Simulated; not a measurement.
The calculation used an electronic-structure code, DFT PBE, scalar-relativistic, plane waves, PAW. Settings: cutoff 420 eV, Γ-centred meshes spaced at most about 0.3 Å⁻¹, and about 0.25 Å⁻¹ or finer for metals (2π included), Gaussian smearing. Spin is collinear in cells that carry moments; the others ran without spin or lost their moments.

Each guess is relaxed in cell and atoms at zero pressure, on a coarse mesh first where it starts far from rest and then on a converged one. The steps can't lower the symmetry of the start, but it can rise. Energies are static (0 K, no zero-point motion).

Two unrelaxed guesses for CsZn₄Mo:

A.

```cif
data_structure
_symmetry_space_group_name_H-M 'P-6m2'
_symmetry_Int_Tables_number 187
_cell_length_a 5.8094
_cell_length_b 5.8094
_cell_length_c 4.3320
_cell_angle_alpha 90.000
_cell_angle_beta 90.000
_cell_angle_gamma 120.000
_cell_volume 126.61
loop_
_atom_site_label
_atom_site_type_symbol
_atom_site_symmetry_multiplicity
_atom_site_Wyckoff_symbol
_atom_site_fract_x
_atom_site_fract_y
_atom_site_fract_z
_atom_site_occupancy
Cs1 Cs 1 a 0.00000 0.00000 0.00000 1
Zn1 Zn 1 e 0.66667 0.33333 0.00000 1
Zn2 Zn 3 k 0.99354 0.49677 0.50000 1
Mo1 Mo 1 c 0.33333 0.66667 0.00000 1
```

B.

```cif
data_structure
_symmetry_space_group_name_H-M 'P4/mmm'
_symmetry_Int_Tables_number 123
_cell_length_a 4.2080
_cell_length_b 4.2080
_cell_length_c 6.4487
_cell_angle_alpha 90.000
_cell_angle_beta 90.000
_cell_angle_gamma 90.000
_cell_volume 114.19
loop_
_atom_site_label
_atom_site_type_symbol
_atom_site_symmetry_multiplicity
_atom_site_Wyckoff_symbol
_atom_site_fract_x
_atom_site_fract_y
_atom_site_fract_z
_atom_site_occupancy
Cs1 Cs 1 a 0.00000 0.00000 0.00000 1
Zn1 Zn 4 i 0.50000 0.00000 0.71414 1
Mo1 Mo 1 d 0.50000 0.50000 0.50000 1
```

Question: Where do they end, and which end is lower?

Answer: B ends lower, by 12 meV/atom. A: P-6m2 at 21.1 Å³/atom → P-6m2 at 21.6 Å³/atom; B: P4/mmm at 19.0 Å³/atom → P4/mmm at 27.7 Å³/atom. Counting all near atoms (those within 1.25 times the shortest distance at each site; a plus sign parts nearer from farther groups; a slash parts the counts of unlike sites), the end of A has Cs 20, Zn 6/4+4, Mo 6 and the end of B has Cs 8+4, Zn 3+4, Mo 8. End of A. Conventional cell: a = 6.206 Å, c = 3.893 Å. Cs is surrounded by 15 Zn at 3.58–3.66 Å, 3 Mo at 3.58 Å and 2 Cs at 3.89 Å; Zn on a site of symmetry -6m2 has 6 Zn at 2.65 Å, 3 Mo at 3.58 Å and 3 Cs at 3.58 Å; Mo has 6 Zn at 2.64 Å, 3 Zn at 3.58 Å and 3 Cs at 3.58 Å; 1 more site not described. End of B. Conventional cell: a = 4.326 Å, c = 8.879 Å. Cs is surrounded by 8 Zn at 3.76 Å and 4 Cs at 4.33 Å; Zn has 2 Mo at 2.56 Å, 1 Zn at 2.74 Å, 4 Zn at 3.06 Å and 2 Cs at 3.76 Å; Mo has 8 Zn at 2.56 Å.

Ends held by symmetry can be saddle points. Even the lowest of the cells shown lies +0.42 eV/atom against the elements. For metals, differences of a few meV/atom aren't resolved. Another magnetic order may lie lower. Some candidate types were left out of the draw beforehand, so a known form may be missing.
